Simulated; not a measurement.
A relaxed cell of VSe2 is given with its symmetry left out. The cell was found from a structure generator's guess, not taken from experiment.

Theory: DFT PBE, scalar-relativistic, plane waves, PAW. Cutoff 420 eV, Γ-centred mesh, Gaussian smearing, collinear spin.

This is a two-dimensional sheet: the third axis spans vacuum and isn't periodic.

```cif
data_structure
_symmetry_space_group_name_H-M 'P 1'
_symmetry_Int_Tables_number 1
_cell_length_a 3.3408
_cell_length_b 3.3408
_cell_length_c 29.7757
_cell_angle_alpha 90.000
_cell_angle_beta 90.000
_cell_angle_gamma 120.000
_cell_volume 287.81
loop_
_atom_site_label
_atom_site_type_symbol
_atom_site_fract_x
_atom_site_fract_y
_atom_site_fract_z
_atom_site_occupancy
V1 V 0.00000 0.00000 0.28547 1
Se1 Se 0.33333 0.66667 0.33845 1
Se2 Se 0.66667 0.33333 0.23249 1
```

Formation energies are uncorrected and refer to the elements' standard structures at the same level.

(1) What layer group does it have?

(2) What is its formation energy per atom?

(3) Is it a metal?

(4) Which magnetic moments does it keep?

Answers

(1) p-3m1 (No. 72). In-plane cell: a = 3.341 Å, b = 3.341 Å, γ = 120.0°, thickness 3.16 Å between the outermost nuclei. V at height 1.58 Å has 6 Se at 2.49 Å; Se at height 3.16 Å has 3 V at 2.49 Å.

(2) −0.70 eV/atom. It lies below the elements, which doesn't yet make it stable against other compounds or structures.

(3) Yes, bands cross the Fermi level on the 18×18×1 mesh.

(4) 0.20 μB per atom net, the space between the atoms included; by site: V 0.6 μB.

The last run used collinear spin, an 18×18×1 mesh for its 3-atom cell and Gaussian smearing of 0.10 eV. No Hubbard U is applied to the 3d shell of V. The reference form of Se is held partly by dispersion forces, which this level lacks. The magnetic state reached may not be the lowest. Symmetry constrained the relaxation, so the result can be a saddle point.

Wall time of the runs with 3 atoms in the input, where recorded: PBE single point, 14 s; PBE cell relaxation, 77 s. They ran on one thread of Intel Xeon Platinum 8488C (Sapphire Rapids). Launch command: `dft run input.yaml --threads 1 --pin off --max-ram 3072MiB --backend cpu --events-out ev --progress --plain --runs-dir out`. The times give a sense of scale, and aren't a controlled comparison. The hosts were shared, so the times are rough. The program was a development build.
